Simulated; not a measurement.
Level of theory: DFT PBE, scalar-relativistic, plane waves, PAW. All cells share a 420 eV cutoff and Γ-centred k meshes spaced at most about 0.3 Å⁻¹ (about 0.25 or finer for metals, 2π included). No spin polarisation.

Each guess is relaxed in cell and atoms at zero pressure, on a coarse mesh first where it starts far from rest and then on a converged one. The steps can't lower the symmetry of the start, but it can rise. Energies are static (0 K, no zero-point motion).

Two unrelaxed guesses for Sc3TiSe:

A. (collinear spin from parallel moments)

```cif
data_structure
_symmetry_space_group_name_H-M 'P-62m'
_symmetry_Int_Tables_number 189
_cell_length_a 5.2136
_cell_length_b 5.2136
_cell_length_c 4.1625
_cell_angle_alpha 90.000
_cell_angle_beta 90.000
_cell_angle_gamma 120.000
_cell_volume 97.98
loop_
_atom_site_label
_atom_site_type_symbol
_atom_site_symmetry_multiplicity
_atom_site_Wyckoff_symbol
_atom_site_fract_x
_atom_site_fract_y
_atom_site_fract_z
_atom_site_occupancy
Sc1 Sc 3 f 0.46234 0.00000 0.00000 1
Ti1 Ti 1 a 0.00000 0.00000 0.00000 1
Se1 Se 1 b 0.00000 0.00000 0.50000 1
```

B. (collinear spin from parallel moments)

```cif
data_structure
_symmetry_space_group_name_H-M 'Pm-3m'
_symmetry_Int_Tables_number 221
_cell_length_a 4.6944
_cell_length_b 4.6944
_cell_length_c 4.6944
_cell_angle_alpha 90.000
_cell_angle_beta 90.000
_cell_angle_gamma 90.000
_cell_volume 103.45
loop_
_atom_site_label
_atom_site_type_symbol
_atom_site_symmetry_multiplicity
_atom_site_Wyckoff_symbol
_atom_site_fract_x
_atom_site_fract_y
_atom_site_fract_z
_atom_site_occupancy
Sc1 Sc 3 c 0.50000 0.50000 0.00000 1
Ti1 Ti 1 b 0.50000 0.50000 0.50000 1
Se1 Se 1 a 0.00000 0.00000 0.00000 1
```

Task: Do they relax into the same structure? If not, which is lower?

Result: No. A ends lower, by 12 meV/atom. A: P-62m at 19.6 Å³/atom → P6/mmm at 30.0 Å³/atom; B: Pm-3m at 20.7 Å³/atom → Pm-3m (antiperovskite type) at 25.2 Å³/atom. Counting Sc or Ti atoms around Se (for each partner element, those within 1.25 times its shortest distance or 1.15 times the sum of covalent radii, where it is the nearest in units of that sum or under 1.3; the shortest distance is added where it is long for a bond), the end of A has Se 2 and the end of B has Se 12 from 3.5 Å. End of A. Conventional cell: a = 6.054 Å, c = 4.725 Å. Around Sc lie 4 Sc at 3.03 Å and 2 Ti at 3.03 Å; Ti has 2 Se at 2.36 Å and 6 Sc at 3.03 Å; around Se lie 2 Ti at 2.36 Å. End of B. Conventional cell: a = 5.016 Å. Sc has 2 Ti at 2.51 Å, 4 Se at 3.55 Å and 8 Sc at 3.55 Å; around Ti lie 6 Sc at 2.51 Å; Se has 12 Sc at 3.55 Å.

Ends held by symmetry can be saddle points. Neither end is the lowest form computed: that has the antiperovskite type, space group Pm-3m (No. 221) and lies 0.56 eV/atom below the better end. Even the lowest of the cells shown lies +0.44 eV/atom against the elements. The k mesh leaves some 4 meV/atom of noise in the energy of each metallic cell. Some candidate types were left out of the draw beforehand, so a known form may be missing.
